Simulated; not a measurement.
# The 3-layer 2H-MoTe2 (2H stacking) between two gates, part 2 of 2

Aim: screening and gap of the neutral 3-layer 2H-MoTe2 (2H stacking) between oppositely charged gates.

Plane-wave DFT, PBE-D3(BJ), built-in PAW (the session's first sound run).

So far, gap along the path (eV): step 3 (gated layer, displacement field 0, start network) 0.728; step 5 (displacement field -1.81 V/nm) 0.685; step 6 (displacement field 3.62 V/nm) 0.594; step 7 (displacement field -3.62 V/nm) 0.594; step 8 (displacement field 5.43 V/nm) 0.484.

### Step 9. The series together (continued)

The smaller of the gaps on the path and on the k-mesh, counted as 0 under 0.03 eV. Table of gap by displacement field D/eps0:

| displacement field D/eps0 (V/nm) | gap (eV) |
| --- | --- |
| -3.62 | 0.594 |
| -1.81 | 0.684 |
| 0.00 | 0.728 |
| 1.81 | 0.684 |
| 3.62 | 0.594 |
| 5.43 | 0.484 |

By hand: 5.43 V/nm over the 29.33 Å between the sheets would give 15.92 V in vacuum; the run has 5.63 V, as over 10.36 Å.

### Step 10. Varying the input

This step: plane-wave DFT, PBE-D3(BJ), built-in PAW.

A run with a changed input: it repeats the earlier run at 1.81 V/nm with kpoints.mp_grid.grid from [24, 24, 1] to [16, 16, 1] and accuracy to medium.

input.yaml reads:

```yaml
crystal:
  lattice:
    - [3.4990520848, 0.0, 0.0]
    - [-1.7495260424, 3.0302679946, 0.0]
    - [0.0, 0.0, 65.2346914655]
  atoms:
    - { symbol: Te, position: [0.3333333333, 0.6666666667, 0.3671359435] }
    - { symbol: Mo, position: [0.0, 0.0, 0.3949851367] }
    - { symbol: Te, position: [0.3333333333, 0.6666666667, 0.4228654858] }
    - { symbol: Te, position: [0.0, 0.0, 0.4721556001] }
    - { symbol: Mo, position: [0.3333333333, 0.6666666667, 0.5] }
    - { symbol: Te, position: [0.0, 0.0, 0.5278443999] }
    - { symbol: Te, position: [0.3333333333, 0.6666666667, 0.5771345142] }
    - { symbol: Mo, position: [0.0, 0.0, 0.6050148633] }
    - { symbol: Te, position: [0.3333333333, 0.6666666667, 0.6328640565] }
  periodic: [true, true, false]
  symmetry: { detect: true }
kpoints:
  mp_grid: { grid: [16, 16, 1] }
  band_path:
    path: [[0, 0, 0], [0.5, 0, 0], [0.33333333, 0.33333333, 0], [0, 0, 0]]
    npoints: 16
hamiltonian:
  xc: pbe
  dispersion: d3bj
scf:
  occupations: { method: fermi_dirac, width: 0.05 }
  convergence: { dr2_threshold: 1.0e-10 }
output:
  forces: true
  eigenvalues: true
  write_potential: true
  write_density: true
  volumetric_format: npy
external_charges:
  - { charge: 0, barrier: 10, axis: 3, height: 45.785, sigma: 0.25 }
  - { charge: -0.010603, axis: 3, height: 47.285, sigma: 0.5 }
  - { charge: 0, barrier: 10, axis: 3, height: 19.45, sigma: 0.25 }
  - { charge: 0.010603, axis: 3, height: 17.95, sigma: 0.5 }
accuracy: medium
```

Started as:

```console
dft run input.yaml --threads 4 --pin off --max-ram 12288MiB --backend cpu --events-out ev --progress --plain --runs-dir out
```

Wall time 2.4 min (4 threads of Arm Neoverse V2, shared host); peak memory 2.3 GiB.

```
                                                                                quantity  this run  earlier run  difference
                                                                 gap along the path (eV)    0.6845       0.6845      6.0e-6
                                                 smallest direct gap along the path (eV)    0.9861       0.9861      1.4e-5
potential beyond the upper barrier and gate, less the barrier, from the Fermi level (eV)     5.215        5.215      3.0e-4
```

Nothing in the table moves by 0.01 in its unit. The run took 20 SCF cycles against 21.

The change did no harm here.

### Step 11. The same run with other settings: hamiltonian.xc = "lda"

This step: plane-wave DFT, PBE-D3(BJ), built-in PAW, but for the change named below.

Another changed input: it repeats the earlier run at 1.81 V/nm with hamiltonian.xc from pbe to lda.

Changes to input.yaml since step 10:

```diff
@@ -18,3 +18,3 @@
 kpoints:
-  mp_grid: { grid: [16, 16, 1] }
+  mp_grid: { grid: [24, 24, 1] }
   band_path:
@@ -23,3 +23,3 @@
 hamiltonian:
-  xc: pbe
+  xc: lda
   dispersion: d3bj
@@ -39,2 +39 @@
   - { charge: 0.010603, axis: 3, height: 17.95, sigma: 0.5 }
-accuracy: medium
```

Elapsed: 4.3 min, on 4 threads; peak memory 2.8 GiB.

Numbers from this step:

```
gap along the path                                                                  : 0.6625 eV
smallest direct gap along the path                                                  : 0.9808 eV
gap, the smaller of path and mesh                                                   : 0.6625 eV
potential beyond the upper barrier and gate, less the barrier, from the Fermi level : 5.489 eV
```

The electronic bands at the labelled points (eV, zero at the Fermi level of the run, which the smearing sets inside the gap):

```csv
point,band 66,band 67,band 68,band 69,band 70,band 71,band 72,band 73
Γ,-1.26,-1.26,-0.44,-0.32,2.48,2.48,2.58,2.58
halfway,-1.38,-1.38,-1.33,-1.22,0.80,1.01,1.25,1.47
M,-1.23,-0.95,-0.78,-0.61,0.86,0.95,1.06,1.08
halfway,-2.05,-0.90,-0.76,-0.61,0.80,0.91,1.03,1.33
K,-2.20,-0.72,-0.59,-0.43,0.55,0.64,0.74,0.78
halfway,-1.29,-1.20,-1.10,-0.98,0.43,0.70,1.01,1.21
Γ,-1.26,-1.26,-0.44,-0.32,2.48,2.48,2.58,2.58
```

Force by atom:

| atom | x (eV/Å) | y (eV/Å) | z (eV/Å) | size |
| --- | --- | --- | --- | --- |
| Te1 | 0.000 | 0.000 | 0.659 | 0.659 |
| Mo2 | 0.000 | 0.000 | -0.020 | 0.020 |
| Te3 | 0.000 | 0.000 | -0.429 | 0.429 |
| Te4 | 0.000 | 0.000 | 0.457 | 0.457 |
| Mo5 | 0.000 | 0.000 | -0.026 | 0.026 |
| Te6 | 0.000 | 0.000 | -0.431 | 0.431 |
| Te7 | 0.000 | 0.000 | 0.455 | 0.455 |
| Mo8 | 0.000 | 0.000 | -0.033 | 0.033 |
| Te9 | 0.000 | 0.000 | -0.632 | 0.632 |

```
                                                                                quantity  this run  earlier run  difference
                                                                 gap along the path (eV)    0.6625       0.6845      -0.022
                                                 smallest direct gap along the path (eV)    0.9808       0.9861     -0.0053
potential beyond the upper barrier and gate, less the barrier, from the Fermi level (eV)     5.489        5.215        0.27
```

What moves beyond 0.01 in its unit (for the dipole 0.5 % and 5e-5 e·Å): potential beyond the upper barrier and gate, less the barrier, from the Fermi level (+0.274 eV) and gap along the path (-0.022 eV).

### Step 12. Results

| Item | Value |
| --- | --- |
| gap with uncharged gates | 0.728 eV |
| electrostatic distance between the gates | 10.4 Å |
| geometric distance between the gates | 29.3 Å |
| gap at 5.43 V/nm | 0.484 eV |

**Reading.** The gap goes from 0.73 to 0.48 eV at 5.4 V/nm. The layers screen the field: the voltage is that of a vacuum gap 19.0 Å narrower than the real distance. The gates are charged sheets behind model barriers, not atoms. Gaps are the smaller of those on the path and on the mesh; band edges between these points would make them smaller still. Spin-orbit coupling is left out, which matters for the bands of elements this heavy.

[Logs are printed without paths, hosts, clocks, repeated set-up lines and the standing remarks that a program may print on its own settings, such as how far it seeks lower states.]

[Hosts, paths, dates, database ids (printed as entryN), source tags and the programs' standing remarks are cut or masked in the printed files.]

[Maps of the electrostatic potential energy from the program leave out the sawtooth potential of an applied field or a dipole correction, so their vacuum need not be flat; planar profiles and work functions include it.]
